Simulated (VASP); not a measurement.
## From an unnamed-code input to VASP: CsI (distorted CsCl)

Unnamed-code input

```yaml
crystal:
  lattice:
    - [4.6348, 0.1063, -0.0251]
    - [0.1063, 4.7966, -0.0759]
    - [-0.0251, -0.0759, 4.7435]
  atoms:
    - { symbol: Cs, position: [0.0086, 0.9944, 0.9705] }
    - { symbol: I, position: [0.4853, 0.5408, 0.541] }
kpoints:
  mp_grid: { grid: [4, 4, 4] }
hamiltonian:
  xc: r2scan
scf:
  occupations: { method: fermi_dirac, width: 0.02 }
  n_extra_bands: 4
output:
  forces: true
  stress: true
  eigenvalues: true
```

Which VASP files do the same job?



INCAR

```
NELM = 120
PREC = Accurate
ISIF = 2
NBANDS = 15
METAGGA = R2SCAN
ENCUT = 520
EDIFF = 1E-7
LCHARG = .FALSE.
NSW = 0
LREAL = .FALSE.
IBRION = -1
ISMEAR = -1
SIGMA = 0.02
ALGO = Normal
LWAVE = .FALSE.
LASPH = .TRUE.
```

KPOINTS

```
KPOINTS created by Atomic Simulation Environment
0
Gamma
4 4 4
0 0 0
```

POSCAR

```
Cs I
 1.0000000000000000
     4.6348000000000003    0.1063000000000000   -0.0251000000000000
     0.1063000000000000    4.7965999999999998   -0.0759000000000000
    -0.0251000000000000   -0.0759000000000000    4.7435000000000000
 Cs  I
   1   1
Cartesian
  0.1212044500000000  4.6969922700000000  4.5278759300000004
  2.2931763800000002  2.6045267699999997  2.5130057500000000
```

VASP ran with the recommended PBE PAW datasets (16 valence electrons in the cell). Other inputs would serve too.

|  | unnamed code | VASP |
| --- | --- | --- |
| gap between bands v and c on the k mesh | 4.25 eV | 4.23 eV |
| least direct gap on the k mesh | 4.30 eV | 4.28 eV |
| pressure | -0.2 GPa | -0.1 GPa |
| largest force | 0.34 eV/Å | 0.35 eV/Å |

The two codes use different PAW datasets and cutoffs. VASP's cell holds 16 valence electrons and the unnamed code's 26. The unnamed code's stress includes a Pulay correction; VASP's doesn't.

Run time: the r2SCAN single point behind this (2 atoms in its input) took 1.8 min on one MPI rank of Intel Xeon Platinum 8488C. The command was `mpirun -np 1 vasp_std`. The host was shared with other jobs.
